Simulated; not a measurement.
Level of theory: DFT PBE, scalar-relativistic, plane waves, PAW. Settings: cutoff 420 eV, Γ-centred meshes spaced at most about 0.3 Å⁻¹, and about 0.25 Å⁻¹ or finer for metals (2π included), Gaussian smearing. No spin polarisation.

These are static total energies at zero pressure.

Two forms of Mg₃ZnTe₄ were relaxed alike.

A.

```
Mg Zn Te
1.0
     6.42900    0.00000    0.00000
     0.00000    6.42900    0.00000
     0.00000    0.00000    6.42900
Mg Zn Te
3 1 4
Direct
  0.50000 0.00000 0.00000
  0.00000 0.00000 0.50000
  0.00000 0.50000 0.00000
  0.50000 0.50000 0.50000
  0.25727 0.74273 0.25727
  0.25727 0.25727 0.74273
  0.74273 0.74273 0.74273
  0.74273 0.25727 0.25727
```

B.

```
Mg Zn Te
1.0
     5.93314    0.00000    0.00000
     0.00000    5.93314    0.00000
     0.00000    0.00000    5.93314
Mg Zn Te
3 1 4
Direct
  0.50000 0.00000 0.50000
  0.00000 0.50000 0.50000
  0.50000 0.50000 0.00000
  0.00000 0.00000 0.00000
  0.50000 0.50000 0.50000
  0.00000 0.50000 0.00000
  0.50000 0.00000 0.00000
  0.00000 0.00000 0.50000
```

Question: Which form is favoured at zero pressure, and by what margin per atom?

Answer: A is lower, by 127 meV/atom. A has Mg and Zn ordered on zinc blende sites, space group P-43m (No. 215), 33.2 Å³/atom and a gap of 1.81 eV on its mesh; B has Mg and Zn ordered on rock salt sites, space group Pm-3m (No. 221), 26.1 Å³/atom and no gap. Counting Te atoms around Mg and Zn (those within 1.25 times the shortest such distance or 1.15 times the sum of covalent radii, 1.27 where that leaves under three), A has Mg 4, Zn 4 and B has Mg 6, Zn 6. The lower one is the more open, so pressure narrows the difference. In A, Mg is surrounded by 4 Te at 2.81 Å; Zn has 4 Te at 2.70 Å; around Te lie 1 Zn at 2.70 Å and 3 Mg at 2.81 Å. In B, Mg has 6 Te at 2.97 Å; Zn has 6 Te at 2.97 Å; around Te on a site of symmetry m-3m lie 6 Mg at 2.97 Å; 1 more site not described. Both come from invented guesses. Shaken at random and relaxed again, A came back. Checks on A: no imaginary mode at Γ (other wave vectors untested).

Spin–orbit coupling, which can matter for Te, is left out. Kohn–Sham gaps at this level usually fall short of measured ones. The missing spin–orbit coupling can work the other way here. Cells without such a test can be saddle points.
